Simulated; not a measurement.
# Competing defect configurations in cubic perovskite LaGaO3, charge −1

Calculated with an electronic-structure code (density functional theory, PAW, plane waves); no spin–orbit coupling unless a column names it. Supercell La8CaGa7O23, charge −1, a = 7.729 Å, b = 7.729 Å, c = 7.729 Å, α = 90.00°, β = 90.00°, γ = 90.00°, the single k point (¼, ¼, ¼). All starts hold the same atoms, so total energies compare directly. Each was relaxed with PBEsol in a fixed cell; other functionals are single points on PBEsol atoms.

Starts (places in fractions of the cell):
- start 1: Ca started on a Ga site and an O vacancy, 4.32 Å apart at the start at (0.250, 0.250, 0.250; 0.250, 0.750, 0.000)
- start 2: Ca started on a Ga site and an O vacancy, 1.93 Å apart at the start at (0.250, 0.250, 0.250; 0.250, 0.250, 0.000)
- start 3: Ca started on a Ga site and an O vacancy, 5.80 Å apart at the start at (0.250, 0.250, 0.250; 0.750, 0.750, 0.000)

**Question.** Which start is likely to end lowest, and by about how much?

**Answer.** PBEsol: start 2, by 0.01 eV over the next; HSE06: start 2, by 0.08 eV over the next.

| start | PBEsol energy above the lowest (eV) | HSE06 energy above the lowest (eV) | moment (μB, PBEsol) | nearest atoms at the end (Å) |
| --- | --- | --- | --- | --- |
| start 1 | 0.02 | 0.08 | 0 (no spin) | O 2.13, O 2.13, O 2.13, O 2.14 |
| start 2 | 0.00 | 0.00 | 0 (no spin) | O 2.12, O 2.12, O 2.12, O 2.12 |
| start 3 | 0.01 | 0.08 | 0 (no spin) | O 2.12, O 2.13, O 2.14, O 2.14 |

The functionals agree on the lowest. By HSE06 the Boltzmann weight of the second against the lowest is about 0.4 at 1000 K, before site counts and vibrations. By HSE06, against the pair started farthest apart (start 3), the nearest (start 2) lies 0.08 eV lower; the far pair isn't yet free of its partner and images.

Nearest atoms count from the first placed atom, else from the first vacant site. Each end is a point of small forces, not tested as a minimum, and a lower structure may exist that no start reached. The ideal cubic host may itself distort, and open points of one kind can be equal by symmetry.

Wall times with 39 atoms in the input: PBEsol relaxation (3 runs), 23 to 62 s each; HSE06 single point (3 runs), 52 to 99 s each. They ran on 8 threads of various Intel Xeon processors. Launch command: `dft run in.yaml --threads 8 --pin off --max-ram 13300MiB --runs-dir r --events-out ev --progress --plain`. Each time covers all that its run computed. The machines were shared, so the times are rough. The program was a development build.
